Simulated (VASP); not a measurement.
VASP inputs for HfMgN$_{2}$ (strained II-IV-N2 ordering on rocksalt lattice)

INCAR

```
LCHARG = .TRUE.
EDIFF = 1E-7
GGA = PE
LREAL = .FALSE.
LASPH = .TRUE.
ENCUT = 520
ISMEAR = -1
ISIF = 2
IBRION = -1
NSW = 0
PREC = Accurate
NELM = 120
SIGMA = 0.02
LELF = .TRUE.
LWAVE = .FALSE.
NBANDS = 19
```

KPOINTS

```
KPOINTS created by Atomic Simulation Environment
0
Gamma
10 10 10
0 0 0
```

KPOINTS_OPT

```
special points
8
Reciprocal
0.0000000000 0.0000000000 0.0000000000 1
0.5000000000 0.5000000000 0.5000000000 1
0.8118590381 0.1881409619 0.5000000000 1
0.5000000000 -0.1881409619 0.1881409619 1
0.5000000000 0.0000000000 0.0000000000 1
0.3440704809 -0.3440704809 0.0000000000 1
0.6559295191 0.0000000000 0.3440704809 1
0.5000000000 0.0000000000 0.5000000000 1
```

POSCAR

```
Mg Hf N
 1.0000000000000000
     1.6384469236057382    0.9459577723966872    5.2706801389000004
    -1.6384469236057382    0.9459577723966872    5.2706801389000004
     0.0000000000000000   -1.8919155447933744    5.2706801389000004
 Mg  Hf  N
   1   1   2
Cartesian
  1.6384469236057380  0.9459577723966872  5.2706801389000013
  0.0000000000000000  0.0000000000000000  7.9060202083500002
 -0.0000000000000000  0.0000000000000000  3.8471362270538960
  0.0000000000000000  0.0000000000000000 11.9649041896461092
```

VASP ran with the recommended PBE PAW datasets (22 valence electrons in the cell).

Problem. What does this run give?

Solution. gap between bands v and c 1.41 eV; least direct gap 2.50 eV; pressure -12.4 GPa.

Band v is the last that the valence electrons fill when counted band by band, and c is the next. Levels in eV from the top of v:

| point | v−1 | v | c | c+1 |
| --- | --- | --- | --- | --- |
| Γ | 0.00 | 0.00 | 3.36 | 3.36 |
| T | -0.22 | -0.22 | 3.45 | 3.45 |
| H_2 | -1.73 | -1.10 | 3.50 | 4.33 |
| H_0 | -1.73 | -1.10 | 3.50 | 4.33 |
| L | -1.40 | -0.76 | 2.52 | 5.60 |
| S_0 | -1.86 | -1.15 | 3.55 | 4.73 |
| S_2 | -1.86 | -1.15 | 3.55 | 4.73 |
| F | -1.09 | -1.08 | 1.41 | 5.69 |

Time and hardware: the PBE single point behind this (4 atoms in its input) took 1.9 min (wall time) on one MPI rank of Intel Xeon 6975P-C. Command: `mpirun -np 1 vasp_std`. The host was shared with other jobs.
